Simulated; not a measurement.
# ³⁹K NMR of the central transition in K₂PdC₄S₄N₄

Cell: a structure deposited in the COD whose atoms were relaxed with PBE, the cell held.

```cif
data_K2PdC4S4N4
_symmetry_space_group_name_H-M 'P2_1/c'
_symmetry_Int_Tables_number 14
_cell_length_a 4.2800
_cell_length_b 12.9000
_cell_length_c 11.1100
_cell_angle_alpha 90.000
_cell_angle_beta 98.200
_cell_angle_gamma 90.000
loop_
_atom_site_label
_atom_site_type_symbol
_atom_site_symmetry_multiplicity
_atom_site_Wyckoff_symbol
_atom_site_fract_x
_atom_site_fract_y
_atom_site_fract_z
K K 4 e 0.7205 0.8569 0.5322
Pd Pd 2 a 0.0000 0.0000 0.0000
C7 C 4 e 0.0328 0.9246 0.2768
C11 C 4 e 0.2342 0.8431 0.7979
S15 S 4 e 0.1444 0.8359 0.9384
S19 S 4 e 0.7815 0.9067 0.1503
N23 N 4 e 0.2975 0.8431 0.6983
N27 N 4 e 0.1928 0.9338 0.3718
```

One atom of each set is listed.

Level of theory: DFT, r2SCAN, plane waves and PAW, scalar-relativistic, 500 eV cutoff, Γ-centred 7×3×3 k-points, Fermi–Dirac smearing 0.02 eV.

³⁹K has I = 3/2 and Q = 60.30 mb (Pyykkö 2018); at 16.4 T its Larmor frequency is ν₀ = 32.6 MHz. Only the quadrupole interaction is simulated: positions count from each site's isotropic chemical shift, and J coupling is left out, as are shift anisotropy and dipolar coupling, which fast spinning averages.

(1) Give C_Q, η, the quadrupolar product P_Q = |C_Q|(1 + η²/3)^½, the second-order isotropic shift and the breadth of the pattern (fast magic-angle spinning) for each K site.

Results:

(1) 

```
site                                                      first shell  C_Q (MHz)     η  P_Q (MHz)  δ_QIS (ppm)  breadth (kHz)
   K  5 N at 2.77–3.05 Å, 3 S at 3.33–3.64 Å; also 3 C at 3.42–3.60 Å      -1.84  0.76       2.01        -95.2           7.09
```

δ_QIS = −(ν_Q²/30ν₀²)[I(I+1) − 3/4](1 + η²/3) × 10⁶ ppm with ν_Q = 3|C_Q|/[2I(2I−1)]; it falls as 1/B₀² in ppm, and the breadth as 1/B₀ in kHz.

The largest force is 0.9 eV/Å, so the atoms aren't at the calculated equilibrium and relaxing them would move these values. The database positions were far from equilibrium, so the relaxed structure may not be the compound's real one.

Run time: the run behind this (30 atoms in its input) took 6.2 min of wall time on one thread of Arm Neoverse V2. The command was `dft run input.yaml --threads 1 --pin off --max-ram 3072MiB --backend cpu --events-out ev --progress --plain --runs-dir out`. The host was shared, so the time is rough. The program was a development build.
